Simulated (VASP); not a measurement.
# NaI, response to an epitaxial strain: which settings are enough?

NaI, Fm-3m (no. 225), 8 atoms in the cell. PBE, relaxations at fixed in-plane lattice; PAW potentials I, Na_pv (PBE set). VASP 6.6.1.

Wanted: D ln c / d ln a, c relaxed at each in-plane lattice within 0.03 d ln c / d ln a; biaxial modulus within 3 %.

D ln c / d ln a, c relaxed at each in-plane lattice: «no result» marks runs set aside, mostly because c didn't follow the strain when the relaxation stopped at once.

The series start from Cutoff ENCUT (eV): 350; k mesh: 4 × 4 × 4; EDIFFG: -0.002; Largest in-plane strain: 0.02. Each series keeps the choices made before it, and each single choice may use up half of a tolerance. Times cover all steps of a run.

## Cutoff ENCUT (eV)

| Cutoff ENCUT (eV) | D ln c / d ln a, c relaxed at each in-plane lattice (d ln c / d ln a) | Biaxial modulus (GPa) | Time (s) |
|---|---|---|---|
| 250 | -0.368 | 45.44 | 357 |
| 300 | -0.521 | 34.54 | 449 |
| 350 | -0.536 | 34.19 | 337 |
| 400 | -0.522 | 34.71 | 498 |
| 450 (reference) | -0.520 | 34.32 | 527 |

Chosen: 400, the loosest value from which every tighter one stays within half of the tolerance.

## k mesh

| k mesh | D ln c / d ln a, c relaxed at each in-plane lattice (d ln c / d ln a) | Biaxial modulus (GPa) | Time (s) |
|---|---|---|---|
| 2 × 2 × 2 | -0.520 | 34.68 | 231 |
| 3 × 3 × 3 | -0.519 | 34.68 | 227 |
| 4 × 4 × 4 | -0.522 | 34.71 | 498 |
| 5 × 5 × 5 (reference) | -0.520 | 34.75 | 450 |

Chosen: 2 × 2 × 2.

## EDIFFG

| EDIFFG | D ln c / d ln a, c relaxed at each in-plane lattice (d ln c / d ln a) | Biaxial modulus (GPa) | Time (s) |
|---|---|---|---|
| -0.05 | no result | no result | 141 |
| -0.02 | -0.525 | 34.61 | 192 |
| -0.01 | -0.525 | 34.61 | 214 |
| -0.005 | -0.525 | 34.61 | 217 |
| -0.002 | -0.520 | 34.68 | 231 |
| -0.0005 (reference) | -0.527 | 34.62 | 262 |

Chosen: -0.02.

The chosen run and the next tighter one took the same steps, so the threshold itself isn't tested here.

## Largest in-plane strain

| Largest in-plane strain | D ln c / d ln a, c relaxed at each in-plane lattice (d ln c / d ln a) | Biaxial modulus (GPa) | Time (s) |
|---|---|---|---|
| 0.03 | -0.529 | 35.09 | 194 |
| 0.02 (reference) | -0.525 | 34.61 | 192 |
| 0.01 | no result | no result | 156 |
| 0.005 | no result | no result | 122 |

Chosen: 0.03, the loosest value from which every tighter one stays within half of the tolerance (runs without a result left aside).

## All choices together

| Input | D ln c / d ln a, c relaxed at each in-plane lattice (d ln c / d ln a) | Biaxial modulus (GPa) | Time (s) |
|---|---|---|---|
| only the atoms relax, so c stays (naive) | 0.000 | 38.51 | 186 |
| chosen settings | -0.529 | 35.09 | 194 |
| reference settings throughout | -0.530 | 34.34 | 796 |

The tolerance is met.

## The input

INCAR.step1:
```
ALGO     = Normal         # electronic algorithm
EDIFF    = 1E-8           # SCF threshold, eV
EDIFFG   = -0.002         # ionic threshold
ENCUT    = 400            # plane-wave cutoff, eV
IBRION   = 2              # ionic algorithm
ISIF     = 3              # what is computed and relaxed
ISMEAR   = 0              # smearing method
KPAR     = 2            
LASPH    = True           # aspherical terms in the spheres
LCHARG   = False          # write CHGCAR
LREAL    = False          # projectors in reciprocal space
LWAVE    = False          # write WAVECAR
NELM     = 100            # most SCF steps
NSW      = 60             # ionic steps
POTIM    = 0.5            # step
PREC     = Accurate       # precision mode
SIGMA    = 0.05           # smearing width, eV
```

INCAR.step2, as INCAR.step1 but for:
```
- EDIFFG = -0.002
+ EDIFFG = -0.02
+ LATTICE_CONSTRAINTS = .FALSE. .FALSE. .TRUE.
```

KPOINTS:
```
Automatic mesh
0
Gamma
  2 2 2
  0 0 0
```

POSCAR.step1:
```
NaI
1.0
    6.4728000000      0.0000000000      0.0000000000
    0.0000000000      6.4728000000      0.0000000000
    0.0000000000      0.0000000000      6.4728000000
I Na
4 4
Direct
    0.5000000000      0.0000000000      0.0000000000
    0.5000000000      0.5000000000      0.5000000000
    0.0000000000      0.0000000000      0.5000000000
    0.0000000000      0.5000000000      0.0000000000
    0.0000000000      0.0000000000      0.0000000000
    0.0000000000      0.5000000000      0.5000000000
    0.5000000000      0.0000000000      0.5000000000
    0.5000000000      0.5000000000      0.0000000000
```

POSCAR.step2:
```
NaI
1.0
    6.5223726123      0.0000000000      0.0000000000
    0.0000000000      6.5223726123      0.0000000000
    0.0000000000      0.0000000000      6.5223726123
I Na
4 4
Direct
    0.5000000000      0.0000000000      0.0000000000
    0.5000000000      0.5000000000      0.5000000000
    0.0000000000      0.0000000000      0.5000000000
    0.0000000000      0.5000000000      0.0000000000
    0.0000000000      0.0000000000      0.0000000000
    0.0000000000      0.5000000000      0.5000000000
    0.5000000000      0.0000000000      0.5000000000
    0.5000000000      0.5000000000      0.0000000000
```

POSCAR.step4:
```
NaI
1.0
    6.3267014339      0.0000000000      0.0000000000
    0.0000000000      6.3267014339      0.0000000000
    0.0000000000      0.0000000000      6.5223726123
I Na
4 4
Direct
    0.5000000000      0.0000000000      0.0000000000
    0.5000000000      0.5000000000      0.5000000000
    0.0000000000      0.0000000000      0.5000000000
    0.0000000000      0.5000000000      0.0000000000
    0.0000000000      0.0000000000      0.0000000000
    0.0000000000      0.5000000000      0.5000000000
    0.5000000000      0.0000000000      0.5000000000
    0.5000000000      0.5000000000      0.0000000000
```

POSCAR.step6:
```
NaI
1.0
    6.4245370231      0.0000000000      0.0000000000
    0.0000000000      6.4245370231      0.0000000000
    0.0000000000      0.0000000000      6.5223726123
I Na
4 4
Direct
    0.5000000000      0.0000000000      0.0000000000
    0.5000000000      0.5000000000      0.5000000000
    0.0000000000      0.0000000000      0.5000000000
    0.0000000000      0.5000000000      0.0000000000
    0.0000000000      0.0000000000      0.0000000000
    0.0000000000      0.5000000000      0.5000000000
    0.5000000000      0.0000000000      0.5000000000
    0.5000000000      0.5000000000      0.0000000000
```

POSCAR.step8:
```
NaI
1.0
    6.6202082015      0.0000000000      0.0000000000
    0.0000000000      6.6202082015      0.0000000000
    0.0000000000      0.0000000000      6.5223726123
I Na
4 4
Direct
    0.5000000000      0.0000000000      0.0000000000
    0.5000000000      0.5000000000      0.5000000000
    0.0000000000      0.0000000000      0.5000000000
    0.0000000000      0.5000000000      0.0000000000
    0.0000000000      0.0000000000      0.0000000000
    0.0000000000      0.5000000000      0.5000000000
    0.5000000000      0.0000000000      0.5000000000
    0.5000000000      0.5000000000      0.0000000000
```

POSCAR.step10:
```
NaI
1.0
    6.7180437906      0.0000000000      0.0000000000
    0.0000000000      6.7180437906      0.0000000000
    0.0000000000      0.0000000000      6.5223726123
I Na
4 4
Direct
    0.5000000000      0.0000000000      0.0000000000
    0.5000000000      0.5000000000      0.5000000000
    0.0000000000      0.0000000000      0.5000000000
    0.0000000000      0.5000000000      0.0000000000
    0.0000000000      0.0000000000      0.0000000000
    0.0000000000      0.5000000000      0.5000000000
    0.5000000000      0.0000000000      0.5000000000
    0.5000000000      0.5000000000      0.0000000000
```

Commands (each step's output is kept before the next begins):
```
cat potpaw_PBE.64/I/POTCAR potpaw_PBE.64/Na_pv/POTCAR > POTCAR
cp INCAR.step1 INCAR
cp POSCAR.step1 POSCAR
mpirun -np 4 vasp_std > vasp.out
# POSCAR: the relaxed cell with a and b scaled by 1
cp INCAR.step2 INCAR
cp POSCAR.step2 POSCAR
mpirun -np 4 vasp_std > vasp.out
cp CONTCAR POSCAR
mpirun -np 4 vasp_std > vasp.out
# POSCAR: the relaxed cell with a and b scaled by 0.97
cp POSCAR.step4 POSCAR
mpirun -np 4 vasp_std > vasp.out
cp CONTCAR POSCAR
mpirun -np 4 vasp_std > vasp.out
# POSCAR: the relaxed cell with a and b scaled by 0.985
cp POSCAR.step6 POSCAR
mpirun -np 4 vasp_std > vasp.out
cp CONTCAR POSCAR
mpirun -np 4 vasp_std > vasp.out
# POSCAR: the relaxed cell with a and b scaled by 1.015
cp POSCAR.step8 POSCAR
mpirun -np 4 vasp_std > vasp.out
cp CONTCAR POSCAR
mpirun -np 4 vasp_std > vasp.out
# POSCAR: the relaxed cell with a and b scaled by 1.03
cp POSCAR.step10 POSCAR
mpirun -np 4 vasp_std > vasp.out
cp CONTCAR POSCAR
mpirun -np 4 vasp_std > vasp.out
```

The chosen input took VASP 6.6.1 194 s on 4 cores (AMD EPYC 9R45 (Zen 5)), a shared host.

## An input that fails: the whole cell relaxes, so the strain is gone

It runs to its end, but against the unchanged starting input it is off by 0.541 d ln c / d ln a in the D ln c / d ln a, c relaxed at each in-plane lattice, 101 % in the biaxial modulus.

Changes against the starting input:
```
(steps 2 and 3 and 4 and 5 and 6 and 7 and 8 and 9 and 10 and 11)
- LATTICE_CONSTRAINTS = .FALSE. .FALSE. .TRUE.
```
